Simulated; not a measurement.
Cu Kα1 powder pattern (kinematic, no thermal factors).
```csv
2θ (°),relative intensity
23.59,21
29.62,100
32.76,5
34.43,4
35.77,10
37.46,17
43.30,7
48.26,11
49.29,9
50.49,26
51.78,26
53.25,11
55.52,1
56.55,2
58.74,14
60.53,13
61.50,5
65.39,8
65.81,10
67.83,2
71.54,6
72.58,4
75.64,3
75.80,2
76.04,1
80.69,1
81.86,4
81.86,5
83.65,2
84.66,3
85.05,1
85.98,3
86.60,5
```

The pattern is computed from a structure relaxed with DFT PBE, scalar-relativistic, plane waves, PAW. No spin polarisation. Its elements are F, Zn.

Q: Give the structure.

A: ZnF2.
Space group Cmc2_1 (No. 36). a = 5.206 Å, b = 5.463 Å, c = 5.016 Å, α = 90.00°, β = 90.00°, γ = 90.00°
```csv
atom,site,symmetry,x,y,z
Zn,4a,m..,0.5000,0.8174,0.7907
F,8b,1,0.2593,0.9028,0.1046
```

A pattern alone doesn't exclude other cells with like lines; this is the one computed.

It was reached by relaxing an invented guess, and it needn't be the stable form of this composition.

Wall time of the runs with 6 atoms in the input, where recorded: PBE cell relaxation, 28 s; PBE single point, 91 s. They ran on one thread of Arm Neoverse V2. Each time covers all that its run computed. The hosts were shared, so the times are rough. The program was a development build.
